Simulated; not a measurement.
**Relaxing SiSe₃**

Computed with an electronic-structure code, DFT PBE, scalar-relativistic, plane waves, PAW. Cutoff 420 eV, Γ-centred k mesh, Gaussian smearing, no spin polarisation in the final step.

SiSe₃ was placed on the AlF3 structure type (R-3c, No. 167), with Si in place of Al, Se in place of F, at a guessed volume.

```yaml
crystal:
  lattice:
    - [3.27044, 1.88819, 5.50377]
    - [-3.27044, 1.88819, 5.50377]
    - [0.00000, -3.77638, 5.50377]
  atoms:
    - { symbol: Si, position: [0.50000, 0.50000, 0.50000] }
    - { symbol: Si, position: [0.00000, 0.00000, 0.00000] }
    - { symbol: Se, position: [0.17750, 0.32250, 0.75000] }
    - { symbol: Se, position: [0.75000, 0.17750, 0.32250] }
    - { symbol: Se, position: [0.32250, 0.75000, 0.17750] }
    - { symbol: Se, position: [0.82250, 0.67750, 0.25000] }
    - { symbol: Se, position: [0.25000, 0.82250, 0.67750] }
    - { symbol: Se, position: [0.67750, 0.25000, 0.82250] }
```

Cell and atoms relax at zero pressure; the relaxation can't lower the symmetry of the start. After a coarse first stage the cell is made exact in the group found at 0.06 Å.

Energies over the elements count from the elements' standard structures at the same level, with no empirical corrections.

Question: Which crystal results?

Answer: It keeps R-3c (No. 167), but not the shape of the type it started on. Conventional cell: a = 6.284 Å, c = 14.708 Å. Si has 6 Se at 2.50 Å; around Se lie 2 Si at 2.50 Å.

```cif
data_structure
_symmetry_space_group_name_H-M 'R-3c:H'
_symmetry_Int_Tables_number 167
_cell_length_a 6.2844
_cell_length_b 6.2844
_cell_length_c 14.7079
_cell_angle_alpha 90.000
_cell_angle_beta 90.000
_cell_angle_gamma 120.000
_cell_volume 503.04
loop_
_atom_site_label
_atom_site_type_symbol
_atom_site_symmetry_multiplicity
_atom_site_Wyckoff_symbol
_atom_site_fract_x
_atom_site_fract_y
_atom_site_fract_z
_atom_site_occupancy
Si1 Si 6 b 0.33333 0.66667 0.16667 1
Se1 Se 18 e 0.97587 0.33333 0.08333 1
```

Question: What are its volume, energy, density and gap?

Answer: The volume per atom is 20.96 Å³ and the density is 5.25 g/cm³. The energy over the elements is 0.08 eV/atom. The gap on the 9×9×9 mesh is 0 eV (a metal).

The final run used a 9×9×9 mesh on its 8-atom cell and 0.10 eV smearing. For metals, differences of a few meV/atom aren't resolved. A structure relaxed within its symmetry needn't be a true minimum. The steps took about 5 core-minutes in all.